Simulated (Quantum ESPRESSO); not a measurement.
**CaO (Lime): zone-centre phonons**

Aim: the zone-centre modes of CaO (Lime).

Program: Quantum ESPRESSO 7.5. Level of theory: DFT LDA, scalar-relativistic, plane waves, GBRV ultrasoft pseudopotentials. Results are calculated unless marked as measured.

**1. Starting point**

The structure is cubic, space group Fm-3m (No. 225). The conventional cell has a = 4.813 Å, b = 4.813 Å, c = 4.813 Å, α = 90.00°, β = 90.00°, γ = 90.00°. Nearest to Ca lie 6 O at 2.41 Å. O has 6 Ca at 2.41 Å nearest. Farther neighbours and most contacts between anions are not listed.

**2. A probe with smearing**

Before anything dear is run, a loose run with smearing shows whether this is a metal and how far the cell is from rest.

probe.in

```
 &control
    calculation='scf',
    prefix='x',
    outdir='./tmp',
    pseudo_dir='./pseudo',
    tprnfor=.true.,
    tstress=.true.,
    verbosity='high',
 /
 &system
    ibrav=2,
    celldm(1)=9.09525184,
    nat=2,
    ntyp=2,
    ecutwfc=55.0,
    ecutrho=440.0,
    occupations='smearing',
    smearing='gaussian',
    degauss=0.01,
 /
 &electrons
    conv_thr=1.0d-07,
    mixing_beta=0.7,
    electron_maxstep=100,
 /
ATOMIC_SPECIES
 Ca     40.0780  Ca.upf
 O      15.9990  O.upf
ATOMIC_POSITIONS crystal
 Ca     0.000000000   0.000000000   0.000000000
 O      0.500000000   0.500000000   0.500000000
K_POINTS automatic
 6 6 6 0 0 0
```

Run with:

```console
$ OMP_NUM_THREADS=1 mpirun -n 4 pw.x -nk 4 -in probe.in > probe.out
```

The program printed:

```text
[banners, grids, parts of the stress and lines that vanish by symmetry left out]
Program PWSCF v.7.5
     bravais-lattice index     =            2
     lattice parameter (alat)  =       9.0953  a.u.
[...]
kinetic-energy cutoff     =      55.0000  Ry
     charge density cutoff     =     440.0000  Ry
     scf convergence threshold =      1.0E-07
[...]
Exchange-correlation= SLA  PZ   NOGX NOGC
                           (   1   1   0   0   0   0   0)
[...]
48 Sym. Ops., with inversion, found
[...]
(     0          1          0      )
                  (     0          0          1      )
[...]
(  0.0000000  1.0000000  0.0000000 )
                  (  0.0000000  0.0000000  1.0000000 )
[...]
(     1          0         -1      )
                  (     0          0         -1      )
[...]
(  0.0000000 -1.0000000  0.0000000 )
[...]
(     0          1         -1      )
                  (     0          1          0      )
[...]
( -1.0000000  0.0000000  0.0000000 )
                  (  0.0000000  1.0000000  0.0000000 )
[...]
number of k points=    16  Gaussian smearing, width (Ry)=  0.0100
[...]
End of self-consistent calculation
[...]
the Fermi energy is     9.0794 ev
!    total energy              =    -107.51003804 Ry
[...]
convergence has been achieved in   7 iterations
[...]
atom    1 type  1   force =    -0.00000000   -0.00000000   -0.00000000
     atom    2 type  2   force =     0.00000000    0.00000000    0.00000000
[...]
Total force =     0.000000     Total SCF correction =     0.000000
[...]
total   stress  (Ry/bohr**3)                   (kbar)     P=      -73.29
[...]
XML data file, charge density, pseudopotentials, collected wavefunctions

   JOB DONE.
```

Wall time 2 s (4 MPI ranks of Arm Neoverse V2, shared host); 7.6 s of CPU time.

Numbers from this step:

| Property | Result |
| --- | --- |
| volume per atom | 13.94 Å³ |
| pressure | -7.329 GPa |
| gap on the k-mesh | 3.49 eV |

A gap of 3.5 eV opens on this mesh, so the crystal is taken as an insulator; the start stands at -7.3 GPa.

**3. Relaxing the cell and atoms**

The relaxation runs at a cutoff a fifth above that of the response, since stress converges more slowly with the basis than frequencies do. Forces and stress are brought to rest with tight thresholds.

relax.in

```
 &control
    calculation='vc-relax',
    prefix='x',
    outdir='./tmp',
    pseudo_dir='./pseudo',
    tprnfor=.true.,
    tstress=.true.,
    forc_conv_thr=2.0d-05,
    etot_conv_thr=1.0d-07,
    nstep=40,
 /
 &system
    ibrav=2,
    celldm(1)=9.09525184,
    nat=2,
    ntyp=2,
    ecutwfc=66,
    ecutrho=528.0,
    occupations='fixed',
    nbnd=10,
 /
 &electrons
    conv_thr=1.0d-11,
    mixing_beta=0.7,
    electron_maxstep=100,
 /
 &ions
 /
 &cell
    press_conv_thr=0.2,
 /
ATOMIC_SPECIES
 Ca     40.0780  Ca.upf
 O      15.9990  O.upf
ATOMIC_POSITIONS crystal
 Ca     0.000000000   0.000000000   0.000000000
 O      0.500000000   0.500000000   0.500000000
K_POINTS automatic
 8 8 8 0 0 0
```

Run with:

```console
$ OMP_NUM_THREADS=1 mpirun -n 4 pw.x -nk 4 -in relax.in > relax.out
```

The program printed:

```text
[banners, grids, parts of the stress and lines that vanish by symmetry left out]
[banner, memory and clock lines left out]
Program PWSCF v.7.5

[...]
kinetic-energy cutoff     =      66.0000  Ry
     charge density cutoff     =     528.0000  Ry
     scf convergence threshold =      1.0E-11
[...]
energy convergence thresh.=      1.0E-07
     force convergence thresh. =      2.0E-05
     press convergence thresh. =      2.0E-01
     Exchange-correlation= SLA  PZ   NOGX NOGC
                           (   1   1   0   0   0   0   0)
[...]
48 Sym. Ops., with inversion, found
[...]
number of k points=    29
[...]
End of self-consistent calculation
[...]
highest occupied, lowest unoccupied level (ev):     7.3247   10.8152
!    total energy              =    -107.51023796 Ry
[...]
convergence has been achieved in  13 iterations
[...]
atom    1 type  1   force =     0.00000000    0.00000000    0.00000000
     atom    2 type  2   force =     0.00000000    0.00000000    0.00000000
     Total force =     0.000000     Total SCF correction =     0.000000
[...]
total   stress  (Ry/bohr**3)                   (kbar)     P=      -72.25
[...]
number of bfgs steps    =   0
[...]
CELL_PARAMETERS (alat=  9.09525184)
[...]
ATOMIC_POSITIONS (crystal)
Ca              -0.0000000000        0.0000000000       -0.0000000000
O                0.5000000000        0.5000000000        0.5000000000
[...]
New effective cutoffs (rho, wfc):  540.05   67.65
[...]
End of self-consistent calculation
[...]
highest occupied, lowest unoccupied level (ev):     7.7446   11.2163
!    total energy              =    -107.51271706 Ry
[...]
convergence has been achieved in   9 iterations
[...]
atom    1 type  1   force =     0.00000000    0.00000000    0.00000000
     atom    2 type  2   force =    -0.00000000   -0.00000000    0.00000000
     Total force =     0.000000     Total SCF correction =     0.000000
[...]
total   stress  (Ry/bohr**3)                   (kbar)     P=      -33.40
[...]
number of bfgs steps    =   1
[...]
CELL_PARAMETERS (alat=  9.09525184)
[...]
ATOMIC_POSITIONS (crystal)
Ca              -0.0000000000        0.0000000000       -0.0000000000
O                0.5000000000        0.5000000000        0.5000000000
[...]
New effective cutoffs (rho, wfc):  551.25   69.05
[...]
End of self-consistent calculation
[...]
highest occupied, lowest unoccupied level (ev):     8.1066   11.5574
!    total energy              =    -107.51327206 Ry
[...]
convergence has been achieved in  11 iterations
[...]
atom    1 type  1   force =     0.00000000    0.00000000   -0.00000000
     atom    2 type  2   force =     0.00000000   -0.00000000    0.00000000
     Total force =     0.000000     Total SCF correction =     0.000000
[...]
total   stress  (Ry/bohr**3)                   (kbar)     P=        4.24
[...]
number of bfgs steps    =   2
[...]
CELL_PARAMETERS (alat=  9.09525184)
[...]
ATOMIC_POSITIONS (crystal)
[...]
New effective cutoffs (rho, wfc):  549.99   68.90
[...]
End of self-consistent calculation
[...]
highest occupied, lowest unoccupied level (ev):     8.0658   11.5192
!    total energy              =    -107.51328147 Ry
[...]
convergence has been achieved in   7 iterations
[...]
atom    1 type  1   force =     0.00000000    0.00000000   -0.00000000
     atom    2 type  2   force =     0.00000000    0.00000000    0.00000000
     Total force =     0.000000     Total SCF correction =     0.000000
[...]
total   stress  (Ry/bohr**3)                   (kbar)     P=       -0.20
[...]
number of bfgs steps    =   3
[...]
CELL_PARAMETERS (alat=  9.09525184)
[...]
ATOMIC_POSITIONS (crystal)
[...]
New effective cutoffs (rho, wfc):  550.05   68.90
[...]
End of self-consistent calculation
[...]
highest occupied, lowest unoccupied level (ev):     8.0676   11.5209
!    total energy              =    -107.51328149 Ry
[...]
convergence has been achieved in   5 iterations
[...]
atom    1 type  1   force =     0.00000000    0.00000000    0.00000000
     atom    2 type  2   force =    -0.00000000   -0.00000000    0.00000000
     Total force =     0.000000     Total SCF correction =     0.000000
[...]
total   stress  (Ry/bohr**3)                   (kbar)     P=       -0.00
[...]
bfgs converged in   5 scf cycles and   4 bfgs steps
[...]
End of BFGS Geometry Optimization
     Final enthalpy           =    -107.5132814853 Ry
     File ./tmp/x.bfgs deleted, as requested
[...]
CELL_PARAMETERS (alat=  9.09525184)
[...]
ATOMIC_POSITIONS (crystal)
Ca              -0.0000000000        0.0000000000        0.0000000000
O                0.5000000000        0.5000000000        0.5000000000
[...]
Final scf calculation at the relaxed structure.
[...]
kinetic-energy cutoff     =      66.0000  Ry
     charge density cutoff     =     528.0000  Ry
     scf convergence threshold =      1.0E-13
[...]
press convergence thresh. =      2.0E-01
     Exchange-correlation= SLA  PZ   NOGX NOGC
                           (   1   1   0   0   0   0   0)
[...]
48 Sym. Ops., with inversion, found
[...]
number of k points=    29
[...]
c_bands:  1 eigenvalues not converged
     c_bands:  1 eigenvalues not converged
[...]
End of self-consistent calculation
[...]
highest occupied, lowest unoccupied level (ev):     8.0676   11.5209
!    total energy              =    -107.51326756 Ry
[...]
convergence has been achieved in  16 iterations
[...]
atom    1 type  1   force =     0.00000000    0.00000000   -0.00000000
     atom    2 type  2   force =     0.00000000    0.00000000    0.00000000
     Total force =     0.000000     Total SCF correction =     0.000000
[...]
total   stress  (Ry/bohr**3)                   (kbar)     P=        0.04
[...]
XML data file, charge density, pseudopotentials, collected wavefunctions
```

Elapsed: 21 s, on 4 MPI ranks.

The steps of the relaxation:

```csv
step,energy less that of the first step (eV),largest force (eV/Å),pressure (GPa),volume (Å³)
1,0.0000,0.0000,-7.22,27.87
2,-0.0337,0.0000,-3.34,26.86
3,-0.0413,0.0000,0.42,26.04
4,-0.0414,0.0000,-0.02,26.13
5,-0.0414,0.0000,0.00,26.13
6,-0.0412,0.0000,0.00,26.13
```

```csv
"conventional cell, symmetrised",before,after,change
a (Å),4.813,4.710,-2.1 %
b (Å),4.813,4.710,-2.1 %
c (Å),4.813,4.710,-2.1 %
volume (Å³/atom),13.94,13.06,-6.3 %
```

The relaxed structure:

```
Ca O
1.0
    -2.35524    0.00000    2.35524
     0.00000    2.35524    2.35524
    -2.35524    2.35524    0.00000
Ca O
1 1
Direct
  0.00000 0.00000 0.00000
  0.50000 0.50000 0.50000
```

The last row of the table of steps is pw.x's closing run on a basis chosen anew for the final cell, so its energy can jump.

Numbers from this step:

- volume per atom: 13.06 Å³
- pressure: 0.004 GPa
- gap on the k-mesh: 3.453 eV

The volume changes by -6.3 % from the cell with which this run began.

**4. Self-consistent run for the response**

Perturbation theory inherits every error of the wavefunctions, so the threshold is set near the limit of the arithmetic. With a gap, occupations are fixed, which also allows the response to an electric field.

scf.in

```
 &control
    calculation='scf',
    prefix='x',
    outdir='./tmp',
    pseudo_dir='./pseudo',
    tprnfor=.true.,
    tstress=.true.,
 /
 &system
    ibrav=2,
    celldm(1)=8.90150486,
    nat=2,
    ntyp=2,
    ecutwfc=55.0,
    ecutrho=440.0,
    occupations='fixed',
    nbnd=10,
 /
 &electrons
    conv_thr=1.0d-12,
    mixing_beta=0.7,
    electron_maxstep=100,
 /
ATOMIC_SPECIES
 Ca     40.0780  Ca.upf
 O      15.9990  O.upf
ATOMIC_POSITIONS crystal
 Ca     0.000000000   0.000000000   0.000000000
 O      0.500000000   0.500000000   0.500000000
K_POINTS automatic
 8 8 8 0 0 0
```

Run with:

```console
$ OMP_NUM_THREADS=1 mpirun -n 4 pw.x -nk 4 -in scf.in > scf.out
```

The program printed:

```text
[banners, grids, parts of the stress and lines that vanish by symmetry left out]
[banner, memory and clock lines left out]
Program PWSCF v.7.5

[...]
kinetic-energy cutoff     =      55.0000  Ry
     charge density cutoff     =     440.0000  Ry
     scf convergence threshold =      1.0E-12
[...]
Exchange-correlation= SLA  PZ   NOGX NOGC
                           (   1   1   0   0   0   0   0)
[...]
48 Sym. Ops., with inversion, found
[...]
number of k points=    29
[...]
End of self-consistent calculation
[...]
highest occupied, lowest unoccupied level (ev):     8.0676   11.5210
!    total energy              =    -107.51307581 Ry
[...]
convergence has been achieved in  13 iterations
[...]
atom    1 type  1   force =     0.00000000    0.00000000    0.00000000
     atom    2 type  2   force =     0.00000000    0.00000000    0.00000000
     Total force =     0.000000     Total SCF correction =     0.000000
[...]
total   stress  (Ry/bohr**3)                   (kbar)     P=       -1.05
[...]
XML data file, charge density, pseudopotentials, collected wavefunctions
```

The job ended after 3.4 s (4 MPI ranks; 13 s of CPU time).

Numbers from this step:

| Quantity | Value |
| --- | --- |
| pressure | -0.1050 GPa |

The cell stands at -0.11 GPa, close enough for phonons.

(Part 1 of 4 ends here.)

[Host names and launcher messages were left out of these logs when they were recorded.]

[Logs are printed without paths, hosts, clocks, repeated set-up lines and the standing remarks that a program may print on its own settings, such as how far it seeks lower states.]

[Hosts, paths, dates, database ids (printed as entryN), source tags and the programs' standing remarks are cut or masked in the printed files.]
